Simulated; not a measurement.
# LaCoAsO: the cost of one run

Computed with an electronic-structure code (DFT PBE+U (U_eff = 3.3 eV on Co 3d), scalar-relativistic, plane waves, PAW, unless a step's input says otherwise).

These runs use a low cutoff (300 eV) and a coarse mesh on purpose, to show what cheap settings give: their numbers aren't properties of the material.

### Step 1. The structure to begin with

The structure is tetragonal, space group P4/nmm (No. 129). Conventional cell: a = 4.105 Å, b = 4.105 Å, c = 8.240 Å, α = 90.00°, β = 90.00°, γ = 90.00°. La (site symmetry 4mm) is surrounded by 4 O at 2.39 Å. Co (site symmetry -4m2) is surrounded by 4 As at 2.32 Å. Around As (site symmetry 4mm) lie 4 Co at 2.32 Å. Around O (site symmetry -4m2) lie 4 La at 2.39 Å.

Structure file:

```cif
data_structure
_symmetry_space_group_name_H-M 'P 1'
_symmetry_Int_Tables_number 1
_cell_length_a 4.1052
_cell_length_b 4.1052
_cell_length_c 8.2404
_cell_angle_alpha 90.000
_cell_angle_beta 90.000
_cell_angle_gamma 90.000
_cell_volume 138.87
loop_
_atom_site_label
_atom_site_type_symbol
_atom_site_fract_x
_atom_site_fract_y
_atom_site_fract_z
_atom_site_occupancy
La1 La 0.00000 0.50000 0.85261 1
La2 La 0.50000 0.00000 0.14739 1
Co1 Co 0.00000 0.00000 0.50000 1
Co2 Co 0.50000 0.50000 0.50000 1
As1 As 0.00000 0.50000 0.36918 1
As2 As 0.50000 0.00000 0.63082 1
O1 O 0.00000 0.00000 0.00000 1
O2 O 0.50000 0.50000 0.00000 1
```

Starting moments: Co 3.00 μB.

### Step 2. A coarse mesh, to find the state of the open shells

input.yaml

```yaml
crystal:
  lattice:
    - [4.105177, 0.0, 0.0]
    - [0.0, 4.105177, 0.0]
    - [0.0, 0.0, 8.240372]
  atoms:
    - { symbol: La, position: [0.0, 0.5, 0.852609] }
    - { symbol: La, position: [0.5, 0.0, 0.147391] }
    - { symbol: Co, position: [0.0, 0.0, 0.5], spin: 3.0 }
    - { symbol: Co, position: [0.5, 0.5, 0.5], spin: 3.0 }
    - { symbol: As, position: [0.0, 0.5, 0.36918] }
    - { symbol: As, position: [0.5, 0.0, 0.63082] }
    - { symbol: O, position: [0.0, 0.0, 0.0] }
    - { symbol: O, position: [0.5, 0.5, 0.0] }
basis:
  ecutwfc: 300
  ecutrho_ratio: 4
kpoints:
  mp_grid: { grid: [4, 4, 2] }
hamiltonian:
  xc: pbe
  hubbard: { sites: [{ species: Co, l: d, u_eff: 3.3 }] }
scf:
  occupations: { method: gaussian, width: 0.05 }
output:
  forces: true
  stress: true
  eigenvalues: true
  populations: true
  hubbard: { sites: [{ species: La, l: f }, { species: Co, l: d }] }
magnetization:
  spin_polarized: true
```

Command:

```bash
$ dft run input.yaml --threads 2 --pin off --max-ram 5120MiB --backend cpu --events-out ev --progress --plain --runs-dir out
```

What time and memory should one allow on 2 threads of AMD EPYC 7R43 (Zen 3), shared host?

About 78 s, with a peak of 1 GiB.
